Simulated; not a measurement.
## LaMg: Eu on a La site

All numbers are calculated (PBEsol, collinear spin, no spin-orbit coupling; PAW set soft_2, 420 eV, k-mesh 3×3×3), not measured.

The relaxed host crystal (no gap at this level of theory):

```cif
data_structure
_symmetry_space_group_name_H-M 'P 1'
_symmetry_Int_Tables_number 1
_cell_length_a 3.9085
_cell_length_b 3.9085
_cell_length_c 3.9085
_cell_angle_alpha 90.000
_cell_angle_beta 90.000
_cell_angle_gamma 90.000
_cell_volume 59.71
loop_
_atom_site_label
_atom_site_type_symbol
_atom_site_fract_x
_atom_site_fract_y
_atom_site_fract_z
_atom_site_occupancy
La1 La 0.00000 0.00000 0.00000 1
Mg1 Mg 0.50000 0.50000 0.50000 1
```

Supercell of 32 atoms, rows of the matrix [[-2,2,0],[-2,0,2],[0,2,2]] times the cell vectors; Eu on a La site at (0.000, 0.000, 0.000) in fractions of the cell above. Atoms are relaxed at the host's cell, from a start shaken by 0.05 Å near the defect.

Distances from the Eu atom (Å), by shell of the perfect crystal:

| shell | perfect crystal | relaxed, charge 0 |
| --- | --- | --- |
| 8 Mg | 3.38 | 3.40 |
| 6 La | 3.91 | 3.90 |

| charge | moment of the cell (μB) | moment on Eu (μB) | 4f electrons on Eu | gap of the cell on the mesh (eV) |
| --- | --- | --- | --- | --- |
| 0 | 7.00 | 6.85 | 6.8 | 0.00 |

The moment on Eu matches Eu2+ (4f7) at charge 0.

Formation energy of the neutral defect: 0.02 eV, taking atoms from and to the elements' standard states (no corrections for gases), so it belongs to those chemical potentials alone.

Relaxed cell at charge 0:

```
LaMg Eu_La charge 0
1.0
    -7.8169    7.8169    0.0000
    -7.8169    0.0000    7.8169
     0.0000    7.8169    7.8169
Eu La Mg
1 15 16
Direct
  0.7503 0.7492 0.7506
  0.7503 0.7490 0.2506
  0.5002 0.4993 0.5006
  0.2505 0.7495 0.7505
  0.7499 0.2490 0.7511
  0.5009 0.4998 0.0000
  0.2498 0.7490 0.2512
  0.7505 0.2494 0.2505
  0.9998 0.5000 0.5013
  0.5006 0.9983 0.5018
  0.2503 0.2490 0.7507
  0.9992 0.4997 0.0005
  0.5011 0.9988 0.9998
  0.2503 0.2492 0.2506
  0.9996 0.9984 0.5013
  0.0003 0.9991 0.0007
  0.6252 0.6234 0.6251
  0.6243 0.6241 0.1270
  0.3758 0.3740 0.3758
  0.1267 0.6235 0.6258
  0.6248 0.1256 0.6250
  0.3749 0.3748 0.8751
  0.1252 0.6247 0.1253
  0.6258 0.1238 0.1262
  0.8748 0.3742 0.3765
  0.3754 0.8738 0.3756
  0.1246 0.1244 0.6261
  0.8758 0.3728 0.8759
  0.3739 0.8745 0.8767
  0.1254 0.1237 0.1255
  0.8752 0.8750 0.3742
  0.8761 0.8744 0.8761
```

Caveats: 4f shell without a U, which puts 4f levels too near the Fermi level; open f or d shells may hold a state above the lowest; small supercell, so energies and levels can be off by tenths of an eV; one random start near the defect, so other minima are possible.

Wall times, where recorded: PBEsol cell relaxation (2 atoms), 2.3 s; PBEsol single point (32 atoms), 7.3 s; PBEsol relaxation (32 atoms), 10 min. They ran on 8 threads of Intel Xeon Platinum 8259CL (Skylake/Cascade Lake). Launch command: `dft run input.yaml --threads 8 --pin off --max-ram 14336MiB --backend cpu --events-out ev --progress --plain --runs-dir out`. Each time covers all that its run computed. The machines were shared, and the program was a development build.
